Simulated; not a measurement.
# Piezoelectric tensor of SiO$_{2}$

Method: DFT PBE, scalar-relativistic, plane waves, PAW. Cutoff 420 eV, 6×6×4 k-points (Γ-centred), fixed occupations. No spin polarisation.

The cell, relaxed at this level:
```xyz
12
Lattice="4.3696 -2.5719 0.0021 4.3696 2.5719 0.0021 -2.8663 0.0000 8.3519" Properties=species:S:1:pos:R:3 pbc="T T T"
Si    2.1999   -1.4177    3.1409
Si    0.7668    1.4177    7.3168
Si    3.6478    1.1783    2.0957
Si    2.2147   -1.1783    6.2717
O     3.0673   -0.3234    2.3104
O     5.4432    0.3226    6.7121
O     4.0515    1.3568    0.5327
O     2.6183   -1.3568    4.7087
O     4.9730    1.4355    3.0053
O     3.5399   -1.4355    7.1813
O     6.8764   -0.3226    2.5362
O     1.6342    0.3234    6.4863
```

It was reached by relaxing an invented guess, and it needn't be the stable form of this composition.

(1) Give the relaxed-ion proper piezoelectric stress tensor e_iJ (C/m², Voigt columns xx yy zz yz xz xy).

(2) With the elastic constants (GPa, Voigt order)
C11 = 70.2, C12 = 0.5, C13 = -10.8, C15 = 7.9, C22 = 65.6, C23 = 18.1, C25 = 1.9, C33 = 73.0, C35 = -1.8, C44 = 31.6, C46 = -3.1, C55 = 30.7, C66 = 22.1 GPa; the others vanish.
find the strain coefficients d = e·C⁻¹ (pC/N).

Results:

(1)
```
x   -0.070  0.017  0.062  0.000  0.062  0.000
y    0.000  0.000  0.000 -0.077  0.000  0.001
z    0.015  0.026  0.009  0.000  0.104  0.000
```
Signs follow the orientation of the cell as given.

(2)
```
x   -1.16 -0.01  0.74  0.00  2.38  0.00
y    0.00  0.00  0.00 -2.46  0.00 -0.30
z   -0.16  0.26  0.11  0.00  3.42  0.00
```

The PBE elastic-constant run behind this (12 atoms in its input) needed 21 min of wall time on 4 threads of Arm Neoverse V1, with a peak memory of 0.9 GiB. The command was `dft run input.yaml --threads 4 --pin off --max-ram 8192MiB --backend cpu --events-out ev --progress --plain --runs-dir out`. The host was shared, so the time is rough. The program was a development build.
